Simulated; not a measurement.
An input:

```yaml
crystal:
  lattice:
    - [2.3745292719, -1.4831653099, 0.2438363588]
    - [2.3745292719, 1.4831653099, 0.2438363588]
    - [-0.6941828868, 0.0, 5.9089006546]
  atoms:
    - { symbol: F, position: [0.8967117595, 0.6044793703, 0.1022110163] }
    - { symbol: F, position: [0.3955206297, 0.1032882405, 0.3977889837] }
    - { symbol: F, position: [0.1032882405, 0.3955206297, 0.8977889837] }
    - { symbol: F, position: [0.6044793703, 0.8967117595, 0.6022110163] }
hamiltonian:
  xc: lda
  pseudopotentials:
    kind: paw
    paw:
      F: "pseudopotentials/F.paw"
basis:
  ecutwfc: 420
  fft_grid_basis: typed
kpoints:
  mp_grid: { grid: [11, 11, 5], shift: [0, 0, 0] }
magnetization:
  spin_polarized: false
scf:
  occupations: { method: fermi_dirac, width: 0.05 }
output:
  stress: true
```

Output

```
Warning: the record states the generating functional pbe (its physics header spells it `PBE`), which answers neither for hamiltonian.xc's functional nor for the lda family's — results may be inconsistent (PPs are generated against a specific XC)
Engine: dft, aarch64-unknown-linux-gnu
Pseudopotentials: kind: paw
Pseudopotential: F, paw, valence charge 7, recommended cutoff 420 eV (normal) 
Functional definition: SPW92
  exchange = slater_x
  correlation = pw_c
Crystal: 4 atoms, lattice volume = 42.122 Å³
Basis set: ecut = 420 eV, 817 PW (Γ)
Bands: 18, of which v1, the nominal top of the filled ones, is band 14 counted from 1 (13 counted from 0)
Symmetry: 4 space group operations
Space group: C2/c (ITA 15), of the structure as read, at distance tolerance 3.5e-5 Å
k-points: 168 of 605
Non-local potential: F, projectors of the file, l = 0: 2, l = 1: 2, l = 2: 1
PAW form: soft (Blöchl's): semilocal exchange-correlation on the pseudo side does not see the compensation charge
PAW frozen core: F, regenerated for the run's functional, and the local potential with it (the file was generated under x = pbe(κ = 0.804, μ = 0.2195149727645171), c = pbe(β = 0.06672455060314922))
PAW one-centre angular grid: F, 110 points (default); XC on 64 Gauss nodes
Initial density: superposition of atomic densities (neutral atoms: chi_scale 0, normalization atom), corrected by the library's trained network
Initial wavefunctions: pseudopotential atomic-orbital guess
Functional: x = slater, c = lda
SCF iter   1: F=—  HF=-3163.204348 eV  |F-HF|=—  |Δ(HF+E_count)|=         —  Δρ=2.07e-2  dr2=9.35e-2  ethr=1.77e-3  ⟨swp⟩=5.3  Hψ=13570  notcnv=0
SCF iter   2: F=—  HF=-3163.170623 eV  |F-HF|=—  |Δ(HF+E_count)|=   3.37e-2  Δρ=5.62e-3  dr2=3.08e-3  ethr=3.34e-4  ⟨swp⟩=2.5  Hψ=7015  notcnv=0
SCF iter   3: F=—  HF=-3163.169556 eV  |F-HF|=—  |Δ(HF+E_count)|=   1.07e-3  Δρ=2.31e-3  dr2=5.80e-4  ethr=1.10e-5  ⟨swp⟩=2.0  Hψ=5357  notcnv=0
SCF iter   4: F=—  HF=-3163.169358 eV  |F-HF|=—  |Δ(HF+E_count)|=   1.98e-4  Δρ=1.32e-4  dr2=2.98e-6  ethr=2.07e-6  ⟨swp⟩=1.9  Hψ=4755  notcnv=0
SCF iter   5: F=—  HF=-3163.169357 eV  |F-HF|=—  |Δ(HF+E_count)|=   8.77e-7  Δρ=3.17e-5  dr2=9.69e-8  ethr=1.06e-8  ⟨swp⟩=2.3  Hψ=4763  notcnv=0
SCF iter   6: F=-3163.169357 eV  HF=-3163.169357 eV  |F-HF|=1.11e-10  |Δ(HF+E_count)|=   1.53e-8  Δρ=1.44e-6  dr2=1.68e-10  ethr=3.46e-10  ⟨swp⟩=1.9  Hψ=9075  notcnv=0
SCF 1 converged in 6 iterations: F = -3163.169357 eV  dr2 = 1.68e-10
SCF converged after 6 iterations
Free energy (F): -3163.169357 eV
Harris-Foulkes:  -3163.169357 eV  (|F-HF|=1.11e-10)
Internal energy: -3163.169357 eV  (E = F + TS)
E sigma→0 (E₀):  -3163.169357 eV
Fermi energy:    1.149778 eV
--- Per-component energies (eV) ---
  E_band       = -256.941003
  E_kinetic    = 807.969120
  E_local      = -2352.610674  (includes V_loc(G=0)·N_el)
  E_nonlocal   = 302.722947
  E_hartree    = 821.432078
  E_xc         = -306.297171
  E_vxc        = -396.364681  (∫ρ·V_xc dr)
  E_paw        = -744.671740  (= ΣΔE_a)
  E_vpaw       = -261.529678  (= ΣTr[D̂ρ^β])
  E_aug_tail   = 0.007872  (compensation charges beyond the density's cutoff)
  E_ewald      = -1692.174796
  E_core_change = 0.453007  (= ΣΔE_core)
  E_smearing   = -0.000000  (= −TS)
  E_closure    = 0.000000  (closes the sum)
  Σ components = -3163.169357   (vs F -3163.169357, Δ=0.00e0)
--- Stress (GPa, compression-positive) ---
        1.422054       0.000000      -1.603447
        0.000000       5.772097       0.000000
       -1.603446       0.000000      15.787953
  P = ⅓ Tr σ = 7.6607 GPa (76.607 kbar)
```

The run behind this (4 atoms in its input) took 3 s on 2 threads (processor not recorded). The program was a development build.
